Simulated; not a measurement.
**Formation energy of zincblende-structured BiRh**

Computed with an electronic-structure code (plane waves, PAW, 420 eV cutoff): PBE, scalar-relativistic, no spin polarisation, 10×10×10 k-mesh, Gaussian smearing of 0.05 eV. The datasets are the program's generated set soft_2.

This is a trial structure; measured cells of the compound in the Crystallography Open Database are in space group P63/mmc.

It takes space group F-43m (No. 216, cubic). The conventional cell has a = 6.105 Å, b = 6.105 Å, c = 6.105 Å, α = 90.00°, β = 90.00°, γ = 90.00°. Around Rh (site symmetry -43m) lie 4 Bi at 2.64 Å. Bi (site symmetry -43m) has 4 Rh at 2.64 Å as nearest neighbours. (Neighbours are counted to 15 % beyond the shortest distance.)

The elements were computed in their standard states with the same datasets, cutoff and functional. Absolute energies hang on the potentials; compare differences alone.

Energy of the relaxed cell (2 atoms, smearing extrapolated to zero): -18798.810 eV. Elements, in eV/atom: Rh -6402.889, Bi -12396.551.

Problem. What is the formation energy?

Solution. [-18798.810 − (1 × -6402.889 + 1 × -12396.551)] / 2 = 0.32 eV/atom, or 30 kJ per mole of atoms.

The value is for 0 K, without zero-point energy. A positive value means that this structure is unstable even against the elements at this level.

No spin–orbit coupling, a notable omission for heavy elements.

Time and hardware: the PBE single point behind this (2 atoms in its input) needed 19 s (wall time) on 2 threads of Arm Neoverse V2, with a peak memory of 0.4 GiB. Launch command: `dft run input.yaml --threads 2 --pin off --max-ram 2662MiB --backend cpu --events-out ev --progress --plain --runs-dir out`. The host was shared with other jobs. The program was a development build.
